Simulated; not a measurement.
All numbers below come from DFT PBE, scalar-relativistic, plane waves, PAW. All cells share a 420 eV cutoff and Γ-centred k meshes spaced about 0.3 Å⁻¹ or finer (0.25 for metals, 2π included). No spin polarisation.

Temperature and zero-point effects are left out.

Compare these two cells of ScBSb3, each relaxed at this level.

1. Space group P3m1 (No. 156), trigonal, a = 3.606 Å, c = 10.539 Å. Around Sc lie 6 Sb at 2.99–3.04 Å and 6 Sc at 3.61 Å; around B lie 4 Sb at 2.24–2.26 Å; around Sb on its first site lie 1 B at 2.24 Å and 3 Sc at 2.99 Å; Sb on its second site is surrounded by 3 B at 2.26 Å and 12 Sb at 3.61–3.74 Å; Sb on its third site has 3 Sc at 3.04 Å and 9 Sb at 3.61–3.72 Å.

2. Space group R-3c (No. 167), trigonal, a = 8.791 Å, c = 10.017 Å. Sc has 2 B at 2.50 Å and 12 Sb at 3.37–3.42 Å; B has 3 Sb at 2.26 Å and 2 Sc at 2.50 Å; Sb has 1 B at 2.26 Å, 2 Sb at 3.04 Å and 4 Sc at 3.37–3.42 Å.

Question: Which is lower in energy, and by how much?

Answer: Cell 2 is lower, by 97 meV/atom. Cell 1 has space group P3m1 (No. 156), 23.7 Å³/atom and no gap on its mesh; cell 2 has space group R-3c (No. 167), 22.3 Å³/atom and no gap. The shortest distance is 2.24 Å (B–Sb) in cell 1 and 2.26 Å (B–Sb) in cell 2. Cell 2 holds Sb–Sb chains (shortest 3.04 Å); in cell 1 the shortest Sb–Sb distance is 3.61 Å. Both come from trial cells of a structure search, whose lowest cell (R-3, 22.3 Å³/atom) lies 52 meV/atom below the lower of the two.

No dispersion correction is applied, so the spacing and binding between layers, chains or molecules are poorly described (P3m1), and this can change margins and order among such cells. These runs have no spin–orbit coupling, which can matter for Sb. Trial moments fell under 0.15 μB along the way in P3m1 and R-3c; another start might hold them. Cells relaxed within their symmetry can be saddle points. Some types were kept out of the candidates beforehand, so the set may lack a known form.

Wall-clock times with 5 to 10 atoms in the input, where recorded: PBE single point (2 runs), 26 to 35 s each; PBE cell relaxation (3 runs), 4.2 to 5.4 min each. They ran on one thread of Arm Neoverse V2. Launch command: `dft run input.yaml --threads 1 --pin off --max-ram 2560MiB --backend cpu --events-out ev --progress --plain --runs-dir out`. Each time covers all that its run computed. The hosts were shared with other jobs. The program was a development build.
